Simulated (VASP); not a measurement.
# Mg: parallel tempering

Mg, P6_3/mmc (no. 194), 16 atoms in the cell. PBE, parallel tempering; PAW potentials Mg (PBE set).

Ensemble: parallel tempering; Temperatures (K): 500, 550, 605, 666; Steps between swap attempts: 5.

## Input

01/INCAR:
```
GGA = PE
PREC = Normal
ENCUT = 200
EDIFF = 1e-05
NELMIN = 4
NELM = 60
ALGO = Fast
LREAL = Auto
LASPH = .TRUE.
ISMEAR = -1
SIGMA = 0.065
ISYM = 0
LWAVE = .FALSE.
LCHARG = .FALSE.
IBRION = 0
NSW = 400
POTIM = 2.0
ISIF = 2
RANDOM_SEED = 870603 0 0
MDALGO = 3
LANGEVIN_GAMMA = 20
IMAGES = 4
LTEMPER = .TRUE.
NTEMPER = 5
TEBEG = 500
TEEND = 500
```

02/INCAR:
```
GGA = PE
PREC = Normal
ENCUT = 200
EDIFF = 1e-05
NELMIN = 4
NELM = 60
ALGO = Fast
LREAL = Auto
LASPH = .TRUE.
ISMEAR = -1
SIGMA = 0.065
ISYM = 0
LWAVE = .FALSE.
LCHARG = .FALSE.
IBRION = 0
NSW = 400
POTIM = 2.0
ISIF = 2
RANDOM_SEED = 870604 0 0
MDALGO = 3
LANGEVIN_GAMMA = 20
IMAGES = 4
LTEMPER = .TRUE.
NTEMPER = 5
TEBEG = 550
TEEND = 550
```

03/INCAR:
```
GGA = PE
PREC = Normal
ENCUT = 200
EDIFF = 1e-05
NELMIN = 4
NELM = 60
ALGO = Fast
LREAL = Auto
LASPH = .TRUE.
ISMEAR = -1
SIGMA = 0.065
ISYM = 0
LWAVE = .FALSE.
LCHARG = .FALSE.
IBRION = 0
NSW = 400
POTIM = 2.0
ISIF = 2
RANDOM_SEED = 870605 0 0
MDALGO = 3
LANGEVIN_GAMMA = 20
IMAGES = 4
LTEMPER = .TRUE.
NTEMPER = 5
TEBEG = 605
TEEND = 605
```

04/INCAR:
```
GGA = PE
PREC = Normal
ENCUT = 200
EDIFF = 1e-05
NELMIN = 4
NELM = 60
ALGO = Fast
LREAL = Auto
LASPH = .TRUE.
ISMEAR = -1
SIGMA = 0.065
ISYM = 0
LWAVE = .FALSE.
LCHARG = .FALSE.
IBRION = 0
NSW = 400
POTIM = 2.0
ISIF = 2
RANDOM_SEED = 870606 0 0
MDALGO = 3
LANGEVIN_GAMMA = 20
IMAGES = 4
LTEMPER = .TRUE.
NTEMPER = 5
TEBEG = 666
TEEND = 666
```

INCAR:
```
  GGA = PE
  PREC = Normal
  ENCUT = 200
  EDIFF = 1E-5
  NELMIN = 4
  NELM = 60
  ALGO = Fast
  LREAL = Auto
  LASPH = T
  ISMEAR = -1
  SIGMA = 0.065
  ISYM = 0
  LWAVE = F
  LCHARG = F
  IBRION = 0
  NSW = 400
  POTIM = 2.0
  ISIF = 2
  RANDOM_SEED = 870603 0 0
  MDALGO = 3
  LANGEVIN_GAMMA = 20
  IMAGES = 4
  LTEMPER = T
  NTEMPER = 5
  TEBEG = 500
  TEEND = 500
```

KPOINTS:
```
k-points
0
Gamma
  2 2 1
```

01/POSCAR:
```
Mg
1.0
    6.4186000000      0.0000000000      0.0000000000
    0.0000000000      5.5586706568      0.0000000000
    0.0000000000      0.0000000000     10.4206000000
Mg
16
Direct
    0.2500000000      0.1666666666      0.3750000000
    0.2500000000      0.1666666666      0.8750000000
    0.7500000000      0.1666666666      0.3750000000
    0.7500000000      0.1666666666      0.8750000000
    0.0000000001      0.6666666666      0.3750000000
    0.0000000001      0.6666666666      0.8750000000
    0.5000000000      0.6666666666      0.3750000000
    0.5000000000      0.6666666666      0.8750000000
    0.0000000000      0.3333333334      0.1250000000
    0.0000000000      0.3333333334      0.6250000000
    0.5000000000      0.3333333334      0.1250000000
    0.5000000000      0.3333333334      0.6250000000
    0.2500000000      0.8333333334      0.1250000000
    0.2500000000      0.8333333334      0.6250000000
    0.7500000000      0.8333333334      0.1250000000
    0.7500000000      0.8333333334      0.6250000000
```

02/POSCAR:
```
Mg
1.0
    6.4186000000      0.0000000000      0.0000000000
    0.0000000000      5.5586706568      0.0000000000
    0.0000000000      0.0000000000     10.4206000000
Mg
16
Direct
    0.2500000000      0.1666666666      0.3750000000
    0.2500000000      0.1666666666      0.8750000000
    0.7500000000      0.1666666666      0.3750000000
    0.7500000000      0.1666666666      0.8750000000
    0.0000000001      0.6666666666      0.3750000000
    0.0000000001      0.6666666666      0.8750000000
    0.5000000000      0.6666666666      0.3750000000
    0.5000000000      0.6666666666      0.8750000000
    0.0000000000      0.3333333334      0.1250000000
    0.0000000000      0.3333333334      0.6250000000
    0.5000000000      0.3333333334      0.1250000000
    0.5000000000      0.3333333334      0.6250000000
    0.2500000000      0.8333333334      0.1250000000
    0.2500000000      0.8333333334      0.6250000000
    0.7500000000      0.8333333334      0.1250000000
    0.7500000000      0.8333333334      0.6250000000
```

03/POSCAR:
```
Mg
1.0
    6.4186000000      0.0000000000      0.0000000000
    0.0000000000      5.5586706568      0.0000000000
    0.0000000000      0.0000000000     10.4206000000
Mg
16
Direct
    0.2500000000      0.1666666666      0.3750000000
    0.2500000000      0.1666666666      0.8750000000
    0.7500000000      0.1666666666      0.3750000000
    0.7500000000      0.1666666666      0.8750000000
    0.0000000001      0.6666666666      0.3750000000
    0.0000000001      0.6666666666      0.8750000000
    0.5000000000      0.6666666666      0.3750000000
    0.5000000000      0.6666666666      0.8750000000
    0.0000000000      0.3333333334      0.1250000000
    0.0000000000      0.3333333334      0.6250000000
    0.5000000000      0.3333333334      0.1250000000
    0.5000000000      0.3333333334      0.6250000000
    0.2500000000      0.8333333334      0.1250000000
    0.2500000000      0.8333333334      0.6250000000
    0.7500000000      0.8333333334      0.1250000000
    0.7500000000      0.8333333334      0.6250000000
```

04/POSCAR:
```
Mg
1.0
    6.4186000000      0.0000000000      0.0000000000
    0.0000000000      5.5586706568      0.0000000000
    0.0000000000      0.0000000000     10.4206000000
Mg
16
Direct
    0.2500000000      0.1666666666      0.3750000000
    0.2500000000      0.1666666666      0.8750000000
    0.7500000000      0.1666666666      0.3750000000
    0.7500000000      0.1666666666      0.8750000000
    0.0000000001      0.6666666666      0.3750000000
    0.0000000001      0.6666666666      0.8750000000
    0.5000000000      0.6666666666      0.3750000000
    0.5000000000      0.6666666666      0.8750000000
    0.0000000000      0.3333333334      0.1250000000
    0.0000000000      0.3333333334      0.6250000000
    0.5000000000      0.3333333334      0.1250000000
    0.5000000000      0.3333333334      0.6250000000
    0.2500000000      0.8333333334      0.1250000000
    0.2500000000      0.8333333334      0.6250000000
    0.7500000000      0.8333333334      0.1250000000
    0.7500000000      0.8333333334      0.6250000000
```

Commands:
```
cat potpaw_PBE.64/Mg/POTCAR > POTCAR
mpirun -np 4 vasp_std > vasp.out
```

## Result

Mean potential energy by target temperature, over all images (they swap their temperatures):

| Target temperature (K) | Mean potential energy (eV/atom) |
|---|---|
| 500 | -1.3578 |
| 550 | -1.3553 |
| 605 | -1.3515 |
| 666 | -1.3489 |

01/OSZICAR:
```
N       E                     dE             d eps       ncg     rms          rms(c)
DAV:   1     0.106327538261E+02    0.10633E+02   -0.52120E+03   200   0.434E+02
DAV:   2    -0.217619038913E+02   -0.32395E+02   -0.28768E+02   253   0.639E+01
DAV:   3    -0.227917516330E+02   -0.10298E+01   -0.10016E+01   255   0.106E+01
DAV:   4    -0.228021767867E+02   -0.10425E-01   -0.10390E-01   238   0.117E+00
DAV:   5    -0.228022616014E+02   -0.84815E-04   -0.84811E-04   255   0.995E-02    0.263E+00
RMM:   6    -0.227554606174E+02    0.46801E-01   -0.37139E-03   200   0.356E-01    0.168E+00
RMM:   7    -0.226963234239E+02    0.59137E-01   -0.17535E-02   200   0.712E-01    0.858E-02
RMM:   8    -0.226964211860E+02   -0.97762E-04   -0.79249E-04   200   0.153E-01    0.217E-02
RMM:   9    -0.226964120604E+02    0.91257E-05   -0.75427E-05   199   0.485E-02
      1 T=   476. E= -.21712795E+02 F= -.22696412E+02 E0= -.22598363E+02  EK= 0.98362E+00 SP= 0.00E+00 SK= 0.00E+00
       N       E                     dE             d eps       ncg     rms          rms(c)
DAV:   1    -0.226930257416E+02    0.33954E-02   -0.13307E-01   204   0.163E+00    0.974E-02
[... left out ...]
    371 T=   622. E= -.20294998E+02 F= -.21581001E+02 E0= -.21499157E+02  EK= 0.12860E+01 SP= 0.00E+00 SK= 0.00E+00
    399 T=   453. E= -.20700178E+02 F= -.21637009E+02 E0= -.21556358E+02  EK= 0.93683E+00 SP= 0.00E+00 SK= 0.00E+00
[... last step whole ...]
       N       E                     dE             d eps       ncg     rms          rms(c)
DAV:   1    -0.216321875919E+02    0.48196E-02   -0.15273E-02   211   0.582E-01    0.237E-02
RMM:   2    -0.216322743535E+02   -0.86762E-04   -0.11963E-03   200   0.166E-01    0.124E-02
RMM:   3    -0.216322830980E+02   -0.87445E-05   -0.13454E-04   200   0.611E-02    0.549E-03
RMM:   4    -0.216322848851E+02   -0.17871E-05   -0.17647E-05   121   0.225E-02
    400 T=   450. E= -.20701073E+02 F= -.21632285E+02 E0= -.21551473E+02  EK= 0.93121E+00 SP= 0.00E+00 SK= 0.00E+00
```

Limits: 800 fs of 16 atoms are too short for converged averages.

VASP 6.6.1 took 2706 s on 4 cores (Intel Xeon 6975P-C (Granite Rapids)), a shared host.
